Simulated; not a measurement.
Computed with an electronic-structure code, DFT PBE, scalar-relativistic, plane waves, PAW. All cells share a 420 eV cutoff and Γ-centred k meshes spaced at most about 0.3 Å⁻¹ (about 0.25 or finer for metals, 2π included). No spin polarisation.

All energies are static (0 K, no zero-point motion).

Two forms of Si2Sn5 were relaxed alike.

A.

```
CELL_PARAMETERS angstrom
5.11656 0.00000 0.00000
-2.55828 4.43107 0.00000
0.00000 0.00000 8.84263
ATOMIC_POSITIONS crystal
Si 0.33333 0.66667 0.00000
Si 0.66667 0.33333 0.00000
Sn 0.33333 0.66667 0.69112
Sn 0.33333 0.66667 0.30889
Sn 0.66667 0.33333 0.30889
Sn 0.66667 0.33333 0.69112
Sn 0.00000 0.00000 0.50000
```

B.

```
CELL_PARAMETERS angstrom
-3.99407 3.99407 2.75660
3.99407 -3.99407 2.75660
3.99407 3.99407 -2.75660
ATOMIC_POSITIONS crystal
Si 0.50000 0.00000 0.50000
Si 0.00000 0.50000 0.50000
Sn 0.70177 0.70177 0.40354
Sn 0.29823 0.29823 0.59646
Sn 0.70177 0.29823 0.00000
Sn 0.29823 0.70177 0.00000
Sn 0.00000 0.00000 0.00000
```

Question: Which is lower in energy, and by how much?

Answer: B is lower, by 113 meV/atom. A has space group P6/mmm (No. 191), 28.6 Å³/atom and no gap on its mesh; B has space group I4/mmm (No. 139), 25.1 Å³/atom and no gap. Counting Sn atoms around Si (those within 1.25 times the shortest such distance or 1.15 times the sum of covalent radii, 1.27 where that leaves under three), A has Si 2 and B has Si 4. The denser one is the lower, and pressure would at first widen the difference. Even the lower one lies +0.29 eV/atom against the reference forms of the elements (uncorrected), so neither is stable at this level. In A, Si has 2 Sn at 2.73 Å and 3 Si at 2.95 Å; Sn on a site of symmetry 3m is surrounded by 1 Si at 2.73 Å, 3 Sn at 2.95 Å and 4 Sn at 3.38–3.40 Å; Sn on a site of symmetry 6/mmm has 12 Sn at 3.40 Å. In B, Si is surrounded by 2 Si at 2.76 Å, 4 Sn at 2.88 Å and 10 Sn at 3.98–3.99 Å; around Sn on a site of symmetry m2m lie 2 Si at 2.88 Å, 2 Sn at 2.96 Å, 3 Sn at 3.22–3.37 Å and 2 Sn at 3.58 Å; around Sn on a site of symmetry 4/mmm lie 4 Sn at 3.37 Å, 8 Sn at 3.58 Å and 4 Si at 3.99 Å. Both come from invented guesses.

Cells relaxed within their symmetry can be saddle points.
